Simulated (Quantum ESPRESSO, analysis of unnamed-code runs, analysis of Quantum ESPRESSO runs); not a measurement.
# Co on the Ga site in GaAs: charge-transition level against experiment (Quantum ESPRESSO)

Subject: Co on the Ga site in GaAs. Wanted: its charge-transition level, in one set-up (PBEsol, GBRV 1.5 PBEsol, 32-site cell, PBEsol lattice, k: the single point 1/4 1/4 1/4 then 2x2x2 shifted, dielectric constants 10.9 and 12.9 (handbook)). The model is a cell of 32 host atoms with 1 Ga taken out and 1 Co put in. The level is the Fermi energy at which two charge states have equal formation energy, after a correction for the images of the charge. A local or semilocal functional is the cheapest first rung.

**The experiment.** (0/-1) level above the valence-band top: 0.16 eV (quoted in “First-principles investigation of the assumptions underlying model-Hamiltonian approaches to ferromagnetism of 3d impurities in III-V semiconductors”, 2004, Priya Mahadevan and Alex Zunger, quoting earlier work (2003)). The calculation is set beside it at the end.

Method: Quantum ESPRESSO plane-wave DFT, PBEsol, GBRV 1.5 PBEsol potentials; relaxation of all atoms of a defect supercell, in Quantum ESPRESSO 7.5.

### 1. Set-up

The cell holds 32 atoms: 15 Ga, 1 Co and 16 As. Cell: a = 9.794 Å, b = 9.794 Å, c = 9.794 Å, α = 109.5°, β = 109.5°, γ = 109.5°. It derives from GaAs (space group F-43m). Nearest the centre at fractional (0.250, 0.500, 0.250): Co7 at 0.05 Å, As22 at 2.42 Å, As28 at 2.43 Å, As23 at 2.47 Å, As19 at 2.49 Å, Ga4 at 3.95 Å, Ga1 at 3.96 Å, Ga3 at 3.96 Å.

The host's primitive cell comes from a first run (Quantum ESPRESSO plane-wave DFT, PBEsol, GBRV 1.5 PBEsol potentials; relaxation of cell and atoms of a defect-free cell): vectors of 3.998, 3.998 and 3.998 Å. That is 22.60 Å³ an atom. The supercell is built on it.

### 2. Relaxation, charge 0

Every later number rests on the structure around the defect, so the atoms are relaxed at the host's lattice first.

pw.in reads:

```
&CONTROL
  calculation = 'relax'
  prefix = 'pwscf'
  outdir = './tmp'
  pseudo_dir = './pseudo'
  tprnfor = .true.
  disk_io = 'low'
  nstep = 70
  forc_conv_thr = 0.00078
  etot_conv_thr = 0.0001
/
&SYSTEM
  ibrav = 0
  nat = 32
  ntyp = 3
  ecutwfc = 45
  ecutrho = 360
  nbnd = 197
  occupations = 'smearing'
  smearing = 'fd'
  degauss = 0.00073499
  nspin = 2
  starting_magnetization(1) = 0.0263
  starting_magnetization(2) = 0.0294
  starting_magnetization(3) = 0.1
  tot_magnetization = 4
  nosym = .true.
/
&ELECTRONS
  conv_thr = 3d-08
  electron_maxstep = 100
  mixing_beta = 0.3
/
&IONS
  ion_dynamics = 'bfgs'
/
ATOMIC_SPECIES
Ga    69.7230 ga_pbesol_v1.4.uspp.F.UPF
Co    58.9332 co_pbesol_v1.2.uspp.F.UPF
As    74.9216 as_pbesol_v1.uspp.F.UPF
CELL_PARAMETERS angstrom
  -5.6543511318    5.6543511318   -5.6543511318
   5.6543511318    5.6543511318    5.6543511318
   5.6543511318   -5.6543511318   -5.6543511318
ATOMIC_POSITIONS crystal
Ga    -0.0004714238    0.0050943254    0.0007261914
Ga     0.0032766628    0.2493189480    0.7471068481
Ga     0.0056553190    0.5033804749    0.5008973806
Ga     0.0017728348    0.7457365205    0.2497981336
Ga     0.2487264903   -0.0046492772    0.7447589195
Ga     0.2495111351    0.2456386059    0.4950909389
Co     0.2467849899    0.4963231841    0.2516228782
Ga     0.2555482581    0.7507958313    0.0035512919
Ga     0.5057477509    0.0024103611    0.5046813410
Ga     0.4961374218    0.2462897214    0.2511233478
Ga     0.5037223099    0.5018159421   -0.0022558485
Ga     0.4952156545    0.7492017440    0.7510625673
Ga     0.7464752442    0.0018356655    0.2519418939
Ga     0.7539088427    0.2513724059    0.0057072618
Ga     0.7446289669    0.5000788991    0.7480363378
Ga     0.7554788443    0.7553455777    0.5037327618
As     0.0024780200    0.0062044389    0.7531287178
As    -0.0025996204    0.2535817923    0.4997132919
As    -0.0042649658    0.4989129681    0.2518169145
As    -0.0017408537    0.7492813654    0.0040815853
As     0.2528016877    0.0048688340    0.5057413550
As     0.2526241276    0.2523776097    0.2471434423
As     0.2528884292    0.4971958416   -0.0020836502
As     0.2463981731    0.7453680449    0.7504634729
As     0.4944544313   -0.0051102736    0.2456079655
As     0.5006353454    0.2552770905    0.0039539064
As     0.5012935073    0.4953916407    0.7482613745
As     0.5013834142    0.7470108786    0.4958946482
As     0.7450157102   -0.0057077638   -0.0030060404
As     0.7518501163    0.2544178530    0.7556863596
As     0.7521551843    0.4993459755    0.5050062553
As     0.7536307946    0.7562038146    0.2536755401
K_POINTS crystal
1
0.25 0.25 0.25 1.0
```

On the command line:

```bash
$ OMP_NUM_THREADS=1 mpirun -n 4 pw.x -in pw.in > pw.out
```

What it wrote:

```text
This program is part of the open-source Quantum ESPRESSO suite
     for quantum simulation of materials; please cite
         "P. Giannozzi et al., J. Phys.:Condens. Matter 21 395502 (2009);
         "P. Giannozzi et al., J. Phys.:Condens. Matter 29 465901 (2017);
         "P. Giannozzi et al., J. Chem. Phys. 152 154105 (2020);
          URL
     in publications or presentations arising from this work. More details at

     Subspace diagonalization in iterative solution of the eigenvalue problem:
     one sub-group per band group will be used
     scalapack distributed-memory algorithm (size of sub-group:  2*  2 procs)

     --------------------
     sticks:   dense  smooth     PW     G-vecs:    dense   smooth      PW
     Min        2309    1156    311               140661    49780    6969
     Max        2310    1158    312               140662    49783    6972
     Sum        9239    4629   1247               562645   199125   27883

     Using Slab Decomposition

     bravais-lattice index     =            0
     lattice parameter (alat)  =      18.5073  a.u.
     unit-cell volume          =    4879.8325 (a.u.)^3
     number of atoms/cell      =           32
     number of atomic types    =            3
     number of electrons       =       382.00 (up: 193.00, down: 189.00)
     number of Kohn-Sham states=          197
     kinetic-energy cutoff     =      45.0000  Ry
     charge density cutoff     =     360.0000  Ry
     scf convergence threshold =      3.0E-08
     mixing beta               =       0.3000
     number of iterations used =            8  plain     mixing
     energy convergence thresh.=      1.0E-04
     force convergence thresh. =      7.8E-04
     Exchange-correlation= SLA  PW   PSX  PSC
                           (   1   4  10   8   0   0   0)
     nstep                     =           70

     celldm(1)=  18.507266  celldm(2)=   0.000000  celldm(3)=   0.000000
     celldm(4)=   0.000000  celldm(5)=   0.000000  celldm(6)=   0.000000

     crystal axes: (cart. coord. in units of alat)
               a(1) = (  -0.577350   0.577350  -0.577350 )
               a(2) = (   0.577350   0.577350   0.577350 )
               a(3) = (   0.577350  -0.577350  -0.577350 )

     reciprocal axes: (cart. coord. in units 2 pi/alat)
               b(1) = (  0.000000  0.866025 -0.866025 )
               b(2) = (  0.866025  0.866025 -0.000000 )
               b(3) = (  0.866025  0.000000 -0.866025 )

     PseudoPot. # 1 for Ga read from file:
     ga_pbesol_v1.4.uspp.F.UPF
     Pseudo is Ultrasoft + core correction, Zval = 19.0
     Generated by new atomic code, or converted to UPF format
     Using radial grid of  871 points,  6 beta functions with:
                l(1) =   0
                l(2) =   0
                l(3) =   1
                l(4) =   1
                l(5) =   2
                l(6) =   2
     Q(r) pseudized with  8 coefficients,  rinner =    1.250   1.250   1.250
                                                       1.250   1.250

     PseudoPot. # 2 for Co read from file:
     co_pbesol_v1.2.uspp.F.UPF
     Pseudo is Ultrasoft + core correction, Zval = 17.0
     Generated by new atomic code, or converted to UPF format
     Using radial grid of  863 points,  6 beta functions with:
                l(1) =   0
                l(2) =   0
                l(3) =   1
                l(4) =   1
                l(5) =   2
                l(6) =   2
     Q(r) pseudized with  8 coefficients,  rinner =    1.200   1.200   1.200
                                                       1.200   1.200

     PseudoPot. # 3 for As read from file:
     as_pbesol_v1.uspp.F.UPF
     Pseudo is Ultrasoft + core correction, Zval =  5.0
     Generated by new atomic code, or converted to UPF format
     Using radial grid of  875 points,  6 beta functions with:
                l(1) =   0
                l(2) =   0
                l(3) =   1
                l(4) =   1
                l(5) =   2
                l(6) =   2
     Q(r) pseudized with  8 coefficients,  rinner =    1.300   1.300   1.300
                                                       1.300   1.300

     atomic species   valence    mass     pseudopotential
     Ga               19.00    69.72300     Ga( 1.00)
     Co               17.00    58.93320     Co( 1.00)
     As                5.00    74.92160     As( 1.00)

     Starting magnetic structure
     atomic species   magnetization
     Ga              0.026
     Co              0.029
     As              0.100

     No symmetry found

   Cartesian axes

     site n.     atom                  positions (alat units)
         1        Ga     tau(   1) = (   0.0036327   0.0022498   0.0027941  )
         2        Ga     tau(   2) = (   0.5733949  -0.2855062  -0.2892898  )
         3        Ga     tau(   3) = (   0.5765550   0.0046987  -0.0018315  )
         4        Ga     tau(   4) = (   0.5737487   0.2873537   0.2853066  )
         5        Ga     tau(   5) = (   0.2837002  -0.2890687  -0.5762733  )
         6        Ga     tau(   6) = (   0.2836051   0.0000339  -0.2880767  )
         7        Co     tau(   7) = (   0.2893455   0.2837592  -0.0012036  )
         8        Ga     tau(   8) = (   0.2879817   0.5789627   0.2838810  )
         9        Ga     tau(   9) = (   0.0007759   0.0020073  -0.5819799  )
        10        Ga     tau(  10) = (   0.0007365   0.2836544  -0.2892358  )
        11        Ga     tau(  11) = (  -0.0024031   0.5818502   0.0002018  )
        12        Ga     tau(  12) = (   0.5802651   0.2848385  -0.2869872  )
        13        Ga     tau(  13) = (  -0.2844591   0.2865788  -0.5753766  )
        14        Ga     tau(  14) = (  -0.2868445   0.5771043  -0.2934346  )
        15        Ga     tau(  15) = (   0.2906879   0.2867534  -0.5730700  )
        16        Ga     tau(  16) = (   0.2907533   0.5814446  -0.2909072  )
        17        As     tau(  17) = (   0.4369705  -0.4298062  -0.4326676  )
        18        As     tau(  18) = (   0.4364160  -0.1436050  -0.1406032  )
        19        As     tau(  19) = (   0.4358965   0.1401986   0.1451234  )
        20        As     tau(  20) = (   0.4359594   0.4292362   0.4312464  )
        21        As     tau(  21) = (   0.1488458  -0.1432238  -0.4351340  )
        22        As     tau(  22) = (   0.1425460   0.1488746  -0.1428307  )
        23        As     tau(  23) = (   0.1398480   0.4342644   0.1422539  )
        24        As     tau(  24) = (   0.7213607   0.1393162  -0.1451999  )
        25        As     tau(  25) = (  -0.1466220   0.1407212  -0.4302256  )
[...]
atom  10 (R=0.100)  charge= 16.8765  magn=  0.0134
     atom  11 (R=0.100)  charge= 16.8765  magn=  0.0132
     atom  12 (R=0.100)  charge= 16.8762  magn=  0.0134
     atom  13 (R=0.100)  charge= 16.8782  magn=  0.0071
     atom  14 (R=0.100)  charge= 16.8762  magn=  0.0133
     atom  15 (R=0.100)  charge= 16.8783  magn=  0.0070
     atom  16 (R=0.100)  charge= 16.8762  magn=  0.0133
[...]
atom  25 (R=0.097)  charge=  2.3833  magn=  0.0282
     atom  26 (R=0.097)  charge=  2.3835  magn=  0.0280
     atom  27 (R=0.097)  charge=  2.3834  magn=  0.0281
     atom  28 (R=0.097)  charge=  2.3819  magn=  0.0744
     atom  29 (R=0.097)  charge=  2.3834  magn=  0.0281
     atom  30 (R=0.097)  charge=  2.3837  magn=  0.0280
     atom  31 (R=0.097)  charge=  2.3839  magn=  0.0279
     atom  32 (R=0.097)  charge=  2.3834  magn=  0.0281

     End of self-consistent calculation

 ------ SPIN UP ------------

          k = 0.4330 0.4330-0.4330 ( 24868 PWs)   bands (ev):

   -88.9564 -87.0722 -87.0714 -87.0713 -87.0712 -87.0710 -87.0709 -87.0707
   -87.0704 -87.0698 -87.0437 -87.0434 -87.0432 -87.0432 -87.0425 -87.0424
   -87.0423 -87.0422 -87.0417 -87.0417 -87.0414 -87.0412 -87.0410 -87.0409
   -87.0408 -87.0407 -87.0405 -87.0404 -87.0404 -87.0403 -87.0401 -87.0400
   -87.0399 -87.0398 -87.0398 -87.0397 -87.0397 -87.0396 -87.0396 -87.0395
   -87.0394 -87.0392 -87.0385 -87.0385 -87.0383 -87.0383 -52.3605 -52.3554
   -52.3494  -7.7511  -7.7509  -7.7506  -7.7499  -7.7496  -7.7491  -7.7489
    -7.7486  -7.7464  -7.7183  -7.7178  -7.7177  -7.7006  -7.6868  -7.6864
    -7.6862  -7.6490  -7.6489  -7.6486  -7.6483  -7.6480  -7.6398  -7.6396
    -7.6396  -7.6345  -7.6296  -7.6294  -7.6292  -7.6264  -7.6263  -7.6260
    -7.6251  -7.6247  -7.6210  -7.6207  -7.6205  -7.6203  -7.6201  -7.6200
    -7.6148  -7.6146  -7.6131  -7.6131  -7.6129  -7.6123  -7.6027  -7.6020
    -7.6017  -7.6016  -7.6015  -7.6009  -7.5832  -7.5825  -7.5823  -7.5821
    -7.5781  -7.5778  -7.5763  -7.5762  -7.5759  -7.5757  -7.5753  -7.5750
    -7.5683  -7.5680  -7.5678  -7.5675  -7.5670  -7.5663  -7.5658  -7.5657
    -7.5646  -7.5641  -7.5639  -7.5636  -4.9250  -4.9243  -4.9238  -4.8117
[...]
7.0341   8.5312   8.5319   8.5325   8.7328

 ------ SPIN DOWN ----------

          k = 0.4330 0.4330-0.4330 ( 24868 PWs)   bands (ev):

[...]
-3.5333  -3.5322  -3.5315  -3.5260  -3.5244  -3.5192  -3.5187  -3.5179
    -3.4262  -3.4253  -3.4247  -3.3013   0.8262   0.8273   0.8284   0.8731
     0.8738   0.8763   0.8775   0.8788   0.8855   0.8868   0.8872   2.0010
     2.9581   2.9584   2.9593   3.5173   3.7860   3.7871   3.8533   3.8544
     3.8555   3.9305   3.9321   3.9325   4.0535   4.0546   4.0548   4.2985
     5.0428   5.0436   5.0786   5.0802   5.0813   5.0921   5.0933   5.0944
     5.1288   5.1777   5.1787   5.1794   5.9583   5.9590   5.9606   6.2364
     6.2369   6.4957   6.4963   6.4967   6.8368   6.8375   7.8076   7.8102
     7.8134   8.5848   8.5856   8.5862   8.7902

     the spin up/dw Fermi energies are     7.3598    6.8372 ev

!    total energy              =   -7163.29683732 Ry
     estimated scf accuracy    <          2.5E-10 Ry
     smearing contrib. (-TS)   =      -0.00101872 Ry
     internal energy E=F+TS    =   -7163.29581860 Ry

     The total energy is F=E-TS. E is the sum of the following terms:
     one-electron contribution =   -6374.00742350 Ry
     hartree contribution      =    3309.12730295 Ry
     xc contribution           =   -1253.13483620 Ry
     ewald contribution        =   -2845.28086185 Ry

     total magnetization       =     4.00 Bohr mag/cell
     absolute magnetization    =     4.02 Bohr mag/cell

     convergence has been achieved in  11 iterations

     Forces acting on atoms (cartesian axes, Ry/au):

     atom    1 type  1   force =     0.00015268    0.00010267    0.00009579
     atom    2 type  1   force =     0.00014499   -0.00025929   -0.00004778
     atom    3 type  1   force =    -0.00013940    0.00010225   -0.00014369
     atom    4 type  1   force =     0.00001390   -0.00004059   -0.00001035
     atom    5 type  1   force =    -0.00041345    0.00001020    0.00036394
     atom    6 type  1   force =    -0.00008888    0.00034222   -0.00009195
     atom    7 type  2   force =     0.00023191   -0.00015434   -0.00028735
     atom    8 type  1   force =    -0.00005564    0.00009166   -0.00034546
     atom    9 type  1   force =    -0.00013800   -0.00025366    0.00003989
     atom   10 type  1   force =    -0.00027314   -0.00009889   -0.00001179
     atom   11 type  1   force =    -0.00002780    0.00000421    0.00007393
     atom   12 type  1   force =     0.00021241    0.00019589   -0.00011903
     atom   13 type  1   force =     0.00007277   -0.00006379   -0.00005380
     atom   14 type  1   force =     0.00009907   -0.00014575    0.00006171
     atom   15 type  1   force =     0.00000348   -0.00006990    0.00011585
     atom   16 type  1   force =     0.00033423    0.00033411    0.00002556
[...]
atom   25 type  3   force =    -0.00047249   -0.00005713    0.00007245
     atom   26 type  3   force =     0.00008376   -0.00014683    0.00022581
     atom   27 type  3   force =    -0.00015066    0.00041577   -0.00035407
     atom   28 type  3   force =    -0.00028437    0.00008800    0.00000439
     atom   29 type  3   force =     0.00017187   -0.00009482   -0.00022098
     atom   30 type  3   force =     0.00016514   -0.00006697    0.00038811
     atom   31 type  3   force =     0.00046265   -0.00011690   -0.00028432
     atom   32 type  3   force =     0.00028146    0.00001929    0.00014581

     Total force =     0.001892     Total SCF correction =     0.000042
     Energy error            =      1.6E-05 Ry
     Gradient error          =      4.7E-04 Ry/Bohr

     bfgs converged in  16 scf cycles and  15 bfgs steps
     (criteria: energy <  1.0E-04 Ry, force <  7.8E-04 Ry/Bohr)

     End of BFGS Geometry Optimization

     Final energy             =   -7163.2968373205 Ry

     File ./tmp/pwscf.bfgs deleted, as requested
Begin final coordinates

ATOMIC_POSITIONS (crystal)
Ga               0.0036794438        0.0031780051        0.0040221580
Ga               0.0043536713        0.2538762181        0.7538301783
Ga              -0.0000749179        0.5002481147        0.4971969878
Ga               0.0002571857        0.7466682781        0.2508376954
Ga               0.2505863880        0.0004902963        0.7513315090
Ga               0.2499349996        0.2492335389        0.4970214576
Co               0.2504384014        0.5001093880        0.2505017663
Ga               0.2503145096        0.7468784244        0.0005174098
Ga               0.5011922857       -0.0025837524        0.5015067839
Ga               0.4964964512        0.2499640346        0.2507448718
Ga               0.4969571486        0.5001873426        0.0004136835
Ga               0.5002112339        0.7499873309        0.7470967746
Ga               0.7500721897       -0.0000281809        0.2503553976
Ga               0.7539889714        0.2537956766        0.0044194208
Ga               0.7502438550        0.5001161785        0.7506995878
Ga               0.7468617799        0.7501226323        0.5007577909
[...]
As               0.4998068917        0.0000339552        0.2509807500
As               0.5009140633        0.2509432890        0.0015891782
As               0.4993365438        0.4997288209        0.7499652406
As               0.4875970294        0.7375792729        0.4879809628
As               0.7504473355        0.0002418512        0.0001274462
As               0.7514195518        0.2503270816        0.7514845579
As               0.7497310363        0.4999694978        0.4999864460
As               0.7500641254        0.7495728598        0.2506608282
End final coordinates

=------------------------------------------------------------------------------=
   JOB DONE.
=------------------------------------------------------------------------------=
```

Run time: 67 min. Hardware: 4 MPI ranks of Arm Neoverse V1, shared host; peak memory 2.9 GiB; 4.4 h of CPU time.

(Continued in part 2 of 4.)

[Logs are printed without paths, hosts, clocks, repeated set-up lines and the standing remarks that a program may print on its own settings, such as how far it seeks lower states.]

[Hosts, paths, dates, database ids (printed as entryN), source tags and the programs' standing remarks are cut or masked in the printed files.]

[For some hosts the program warned that the k-mesh of the response run may be too coarse for force constants and the static dielectric constant; such warnings are not shown here.]
